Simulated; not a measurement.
**Phonon dispersion of Si3GeO8**

All numbers below come from an electronic-structure code, DFT PBE, scalar-relativistic, plane waves, PAW. Settings: 420 eV plane-wave cutoff, Γ-centred 6×6×4 mesh, fixed occupations. No spin polarisation. Phonons by linear response, acoustic sum rule imposed.

The cell, relaxed at this level:
```
CELL_PARAMETERS angstrom
3.02469 -3.05070 0.00000
3.02469 3.05070 0.00000
0.00000 0.00000 5.49414
ATOMIC_POSITIONS crystal
Si 0.00000 0.00000 0.74576
Si 0.00000 0.00000 0.25424
Si 0.50000 0.50000 0.50000
Ge 0.50000 0.50000 0.00000
O 0.69750 0.69750 0.73799
O 0.69750 0.69750 0.26201
O 0.81544 0.18456 0.00000
O 0.80726 0.19274 0.50000
O 0.30250 0.30250 0.73799
O 0.30250 0.30250 0.26201
O 0.18456 0.81544 0.00000
O 0.19274 0.80726 0.50000
```

The cell was found from a structure generator's guess, not taken from experiment. The q mesh is coarse, so values between its points are rough.

Force constants from linear response on a 2×2×1 q mesh.

**Question.** Is the structure dynamically stable on this mesh?

**Answer.** Yes, on this mesh: no mode is imaginary.

**Question.** Give the frequencies (cm⁻¹; i marks imaginary ones) at the irreducible q points, in fractions of the reciprocal vectors, the Γ row without the LO field.

**Answer.**
```csv
q,star,frequencies
0.000 0.000 0.000,1,0 0 0 204 250 254 302 340 364 375 394 402 408 418 433 486 510 518 520 541 555 564 594 598 600 652 685 689 696 741 742 750 796 810 813 876
0.000 -0.500 0.000,2,200 215 218 242 252 252 314 333 343 344 363 384 388 403 444 453 503 509 519 522 537 558 583 630 640 642 724 731 736 738 749 750 805 817 893 916
-0.500 -0.500 0.000,1,176 182 219 249 275 275 297 363 374 382 390 392 403 409 418 430 442 517 529 542 559 563 593 595 612 627 680 685 688 721 781 792 826 838 840 863
```

Run time: the PBE phonon run behind this needed 14 min on one thread of AMD EPYC 9R45 (Zen 5), with a peak memory of 1.8 GiB. The command was `dft run input.yaml --threads 1 --pin off --max-ram 2560MiB --backend cpu --events-out ev --progress --plain --runs-dir out`. The host was shared, so the time is rough. The program was a development build.
